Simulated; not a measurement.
# RuP2 (P2Ru-type): a single-point run

The task is a single-point run on RuP2 (P2Ru-type). The structure is shown as the input types it.

Computed with an electronic-structure code (DFT PBE, scalar-relativistic, plane waves, PAW, unless a step's input says otherwise).

**What is known from experiment.**

RuP₂, orthorhombic marcasite/löllingite-type phase (Pnnm): structure and optical gap

The experimental values for RuP₂ are taken from reference works and refer to bulk crystals. They suit a general check of a calculation better than a fine test of it.

The orthorhombic cell has a = 0.5117 nm, b = 0.5892 nm and c = 0.2871 nm [3], which matches the standard setting of Pnnm, with the short axis along c. The x-ray density is 6.261 g/cm³ [4]. It agrees with the density implied by this cell and two formula units to about 0.1%, but because an x-ray density is itself derived from cell dimensions, it is not a separate test of the calculated volume. Thermal expansion and zero-point motion should make the deposited cell edges slightly longer than those of a static lattice, by a few tenths of a percent at most.

At room temperature the P–P dimer is 2.234 Å long, and each Ru atom has two bonds to P of 2.347 Å and four of 2.371 Å [1]. A relaxed structure can be compared with these lengths directly, including the small splitting of 0.024 Å between the two sets of Ru–P bonds.

The optical gap is 0.8 eV at room temperature [2]. It supports a comparison to about a tenth of an electronvolt, and is best set beside a calculated absorption edge.

Sources

[1] a printed reference work, on structure and properties of transition-metal dipnictides
[2] a printed reference work, on properties of group VIII transition metal compound semiconductors
[3] a printed reference work, on crystallographic parameters of transition metal compound semiconductors
[4] a printed reference work, on densities of silicides, phosphides and sulfides

This is context; the session makes no direct comparison.

**1. Starting point**

Symmetry: Pnnm, No. 58, orthorhombic system. Conventional cell: a = 5.113 Å, b = 5.888 Å, c = 2.875 Å, α = 90.00°, β = 90.00°, γ = 90.00°. Around P (site symmetry m) lie 1 P at 2.23 Å and 3 Ru at 2.34 to 2.37 Å. Around Ru (site symmetry 2/m) lie 6 P at 2.34 to 2.37 Å.

Structure file:

```cif
data_structure
_symmetry_space_group_name_H-M 'Pnnm'
_symmetry_Int_Tables_number 58
_cell_length_a 5.1129
_cell_length_b 5.8877
_cell_length_c 2.8750
_cell_angle_alpha 90.000
_cell_angle_beta 90.000
_cell_angle_gamma 90.000
_cell_volume 86.55
loop_
_atom_site_label
_atom_site_type_symbol
_atom_site_symmetry_multiplicity
_atom_site_Wyckoff_symbol
_atom_site_fract_x
_atom_site_fract_y
_atom_site_fract_z
_atom_site_occupancy
P1 P 4 g 0.16181 0.37247 0.00000 1
Ru1 Ru 2 a 0.00000 0.00000 0.00000 1
```

**2. Input and run**

input.yaml

```yaml
crystal:
  lattice:
    - [5.112886104143, -2.673488799541e-33, 2.005116599656e-33]
    - [-3.078203455711e-33, 5.88771897251, 2.567477124611e-19]
    - [1.124995455414e-33, 1.251119422362e-19, 2.87499983407]
  atoms:
    - { symbol: P, position: [0.1618078397829, 0.3724702840212, -2.616852572782e-20], spin: 2.0 }
    - { symbol: P, position: [0.8381921602171, 0.6275297159788, 2.616852572782e-20] }
    - { symbol: P, position: [0.6618078397829, 0.1275297159788, 0.5] }
    - { symbol: P, position: [0.3381921602171, 0.8724702840212, 0.5] }
    - { symbol: Ru, position: [-5.796839969682e-70, 6.134272866138e-21, -8.156630584998e-56] }
    - { symbol: Ru, position: [0.5, 0.5, 0.5] }
basis:
  ecutwfc: 420
  ecutrho_ratio: 4
kpoints:
  mp_grid: { grid: [6, 4, 8] }
hamiltonian:
  xc: pbe
scf:
  occupations: { method: gaussian, width: 0.05 }
  max_iter: 60
output:
  forces: true
  stress: true
```

Command:

```sh
dft run input.yaml --threads 4 --pin off --max-ram 8192MiB --backend cpu --events-out ev --progress --plain --runs-dir out
```

**Question.** How will this run end, and is anything wrong with its input?

The program refused the input before any cycle. The line that matters: «inconsistent input (magnetization.spin_polarized): false but per-atom `spin:`, `per_species`, `initial_magnetization`, `magnetic_field`, or `spin_locking` is set»

The atoms carry spins in the input while the run has one spin channel.

Fix: switch spin polarisation on, or remove the moments.
